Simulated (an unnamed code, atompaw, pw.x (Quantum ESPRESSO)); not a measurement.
## From atom to crystal: PAW (atompaw) potential for Sc

```
Element                 : scandium
Generator               : atompaw 4.2.0.5
Type                    : PAW
Functional              : PBE
Relativity              : scalar-relativistic
Frozen core             : [Ar]
Valence charge          : 3
Reference configuration : 3d1 4s2 4p0
Partial waves           : 4s (bound): rc 3.00 bohr; 4s channel at 3.1 Ry: rc 2.35 bohr; 4p (bound, empty): rc 3.00 bohr; 4p channel at 0.3 Ry: rc 3.00 bohr; 3d (bound): rc 3.00 bohr; 3d channel at 4.15 Ry: rc 2.90 bohr
Local potential         : bessel scheme, radius 2.70 bohr
Core correction         : smooth core density matched at 1.85 bohr
Augmentation charge     : sinc compensation charge, radius 2.40 bohr; PAW radius 3.00 bohr; waves and projectors: custom polynom2 7 10 vanderbiltortho
```

Atomic tests: cutoffs needed: 10 Ry and 21 Ry (the cutoffs (Ry, on a coarse ladder) from which the occupation-weighted sum of valence levels, in a spherical-Bessel basis at the reference potential, stays within 10 and 1 mRy of its value at 400 Ry); ghost test: no extra level below or beside the all-electron valence levels (s, p, d, f tested) (spherical-Bessel basis up to 400 Ry, 20 bohr box); lowest eigenvalue of the overlap operator: 0.58 (s channel).

Crystal test: diamond Sc in pw.x 7.5, no spin, 8³ k-points, Fermi–Dirac smearing 0.01 Ry, cutoffs 40/400 Ry. The reference is all-electron LAPW (unnamed code) with the same functional, mesh and smearing; V0 and B0 come from Birch–Murnaghan fits to the pressures at five volumes. Errors are pseudo minus all-electron; Δ is the rms difference of the E(V) curves that follow from these fits, minima aligned, over ±6 % about the mean V0. Mesh and smearing are coarse, so the numbers serve the comparison and aren't converged zero-temperature values; the lattice is a test structure that the element need not adopt.

All-electron: a0 = 6.658 Å (V0 = 36.90 Å³/atom), B0 = 7.9 GPa.

Problem. How far does the potential miss the all-electron equation of state?

Solution. mean pressure error (GPa): +8.78. The pressure does not cross zero within the volumes sampled, so no fit is given. The largest radius (3.00 bohr) exceeds half the bond length (2.72 bohr), so the spheres overlap, which is one possible source of error among others. This is a poor potential for the solid.

```json
{"V (Å³/atom)": "35.067", "P all-electron (GPa)": "0.42", "P pseudo (GPa)": "10.60"}
{"V (Å³/atom)": "35.990", "P all-electron (GPa)": "0.20", "P pseudo (GPa)": "9.63"}
{"V (Å³/atom)": "36.913", "P all-electron (GPa)": "-0.00", "P pseudo (GPa)": "8.72"}
{"V (Å³/atom)": "37.836", "P all-electron (GPa)": "-0.19", "P pseudo (GPa)": "7.88"}
{"V (Å³/atom)": "38.759", "P all-electron (GPa)": "-0.37", "P pseudo (GPa)": "7.11"}
```

Problem. At the middle volume, how do free energy and pressure move when the wave cutoff is lowered (ecutrho held at 400 Ry)?

Solution.

```
cutoff (Ry)  shift of F (meV/atom)  shift of P (GPa)
         18                   +2.5             -0.03
         24                   +0.8             -0.00
         32                   +0.3             -0.00
```

The 8 pw.x runs together took about 3.5 min on one core of a shared server CPU.
